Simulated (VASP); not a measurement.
Input of a VASP 6.6.1 run:

File INCAR:

```
SYSTEM = TiPt5
PREC = Accurate
ENCUT = 520
EDIFF = 1E-6
ISMEAR = 0
SIGMA = 0.1
LREAL = .FALSE.
LASPH = .TRUE.
NELM = 100
ALGO = Normal
ISIF = 2
LWAVE = .FALSE.
LCHARG = .FALSE.
GGA = PE
NBANDS = 40
```

File KPOINTS:

```
Automatic mesh
0
G
  4 4 6
  0 0 0
```

POSCAR

```
TiPt5
1.0
    5.1017518000      0.0000000000      0.0000000000
    0.0000000000      5.1017518000      0.0000000000
    0.0000000000      0.0000000000      3.6411117900
Ti Pt
1 5
Direct
    0.0000000000      0.0000000000      0.0000000000
    0.2505486500      0.5000000000      0.5000000000
    0.7494513500      0.5000000000      0.5000000000
    0.5000000000      0.2505486500      0.5000000000
    0.5000000000      0.7494513500      0.5000000000
    0.0000000000      0.0000000000      0.5000000000
```

Potentials or basis: VASP PAW PBE potentials, release 64 (Ti_sv, Pt).

Command:

```bash
$ cat potpaw_PBE.64/Ti_sv/POTCAR potpaw_PBE.64/Pt/POTCAR > POTCAR
$ mpirun -np 1 vasp_std > vasp.out
```

**Question.** Estimate the band gap on the k mesh.

**Answer.** None (metal or under the smearing width).

**Question.** What does it give for the pressure?

**Answer.** 220.8 GPa.

**Question.** Predict the largest force.

**Answer.** 53.262 eV/Å.

Stress tensor (GPa, compression positive):
```
264.57   0.00   0.00
  0.00 264.57   0.00
  0.00   0.00 133.35
```

Caveat: the pressure on the cell as given is tens of GPa; forces of over 1 eV/Å show positions far from the minimum, so gaps and moduli don't describe the material at rest. Spin-orbit coupling is left out, which matters for the levels of Pt.

Time and hardware: the PBE single point behind this (6 atoms in its input) took 61 s of wall time on one MPI rank of Intel Xeon 6975P-C (Granite Rapids). The host was shared with other jobs.
